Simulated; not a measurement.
The calculation used DFT PBE, scalar-relativistic, plane waves, PAW. Cutoff 420 eV, Γ-centred meshes of about 0.25 Å⁻¹ or finer for metals and 0.3 Å⁻¹ for insulators (2π included), Gaussian smearing. Collinear spin where magnetic atoms keep a moment.

These are static total energies at zero pressure.

Two forms of Be2CoS4 were relaxed alike.

A. (ferromagnetic moments up to 0.9 μB)

```
Be Co S
1.0
    -2.30262    2.30262    4.59721
     2.30262   -2.30262    4.59721
     2.30262    2.30262   -4.59721
Be Co S
2 1 4
Direct
  0.75000 0.25000 0.50000
  0.25000 0.75000 0.50000
  0.50000 0.50000 0.00000
  0.25764 0.25764 0.00000
  0.74236 0.74236 0.00000
  0.00000 0.50000 0.50000
  0.50000 0.00000 0.50000
```

B. (no moments)

```
Be Co S
1.0
     3.28957   -4.56515    0.00000
     3.28957    4.56515    0.00000
     0.00000    0.00000    3.30129
Be Co S
2 1 4
Direct
  0.50000 0.00000 0.50000
  0.00000 0.50000 0.50000
  0.00000 0.00000 0.00000
  0.22997 0.22997 0.50000
  0.77003 0.77003 0.50000
  0.75404 0.24596 0.00000
  0.24596 0.75404 0.00000
```

Question: Which form is favoured at zero pressure, and by what margin per atom?

Answer: B is lower, by 141 meV/atom. A has space group I4/mmm (No. 139), 13.9 Å³/atom and no gap on its mesh; B has space group Cmmm (No. 65), 14.2 Å³/atom and no gap. Counting S atoms around Be and Co (those within 1.25 times the shortest such distance or 1.15 times the sum of covalent radii), A and B both have Be 6, Co 6. Their magnetic states differ too. Both come from trial cells of a structure search, whose lowest cell (P-3m1, 15.8 Å³/atom) lies 260 meV/atom below the lower of the two.

In Cmmm an odd number of electrons in the primitive cell allows no gap without spin; a larger cell or a magnetic state could open one. No Hubbard U is applied to the 3d shell of Co. Another magnetic order may lie lower. Trial moments fell under 0.15 μB along the way in Cmmm; another start might hold them. Cells relaxed within their symmetry can be saddle points. Some candidate types were left out of the draw beforehand, so a known form may be missing.

Time and hardware: 4 of the runs behind this (PBE cell relaxation; inputs of 7 atoms) took 18 to 55 s of wall time each, on one thread of Intel Xeon Platinum 8488C (Sapphire Rapids). Launch command: `dft run input.yaml --threads 1 --pin off --max-ram 2560MiB --backend cpu --events-out ev --progress --plain --runs-dir out`. The hosts were shared with other jobs. The program was a development build.
